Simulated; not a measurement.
The elements of this relaxed trial crystal are hidden behind letters.

```
lattice vectors (Å)
   1.5972    0.9221   11.9200
  -1.5972    0.9221   11.9200
   0.0000   -1.8442   11.9200
fractional positions
X 0.3934 0.3934 0.3934
X 0.7961 0.7961 0.7961
X 0.2039 0.2039 0.2039
X 0.6066 0.6066 0.6066
Z 0.0000 0.0000 0.0000
```

All numbers below come from DFT PBE, scalar-relativistic, plane waves, PAW. Plane waves to 420 eV, a 12×12×12 mesh through Γ for the 5-atom cell and 0.10 eV Gaussian smearing; no spin polarisation.

- Space group: R-3m (No. 166)
- Conventional cell: a = 3.194 Å, c = 35.760 Å
- Volume per atom: 21.07 Å³
- Density: 11.70 g/cm³
- Energy over the elements: −0.07 eV/atom
- Gap on the 12×12×12 mesh of the 5-atom cell: 0 eV (a metal)

Energies are uncorrected and count from the elements' standard states at the same level.

Problem. X is a d-block element of period 6 and Z is a p-block element of period 3. Which elements are they?

Solution. X = Hf, Z = Si, so the formula is Hf4Si. Density times volume gives a mean mass of 11.70 × 21.07/1.6605 = 148.5 u per atom, and this set has 148.4 u. Among the elements that the hints allow, noble gases aside, only these give it. Hf on its first site has 3 Si at 2.83 Å and 9 Hf at 3.09–3.19 Å; around Hf on its second site lie 12 Hf at 3.09–3.24 Å; Si is surrounded by 6 Hf at 2.83 Å and 6 Si at 3.19 Å.

Spin–orbit coupling, which can matter for Hf, is left out. A structure relaxed within its symmetry needn't be a true minimum. Another cell of the same search, in P4/nbm, lies 155 meV/atom lower, so this cell isn't the stable form at this level.

Timing: 3 of the runs behind this (PBE cell relaxation; inputs of 5 to 10 atoms) needed 21 s to 1.7 min of wall time each, on one thread of AMD EPYC 9R45 (Zen 5). Launch command: `dft run input.yaml --threads 1 --pin off --max-ram 2560MiB --backend cpu --events-out ev --progress --plain --runs-dir out`. The hosts were shared, and the program was a development build.
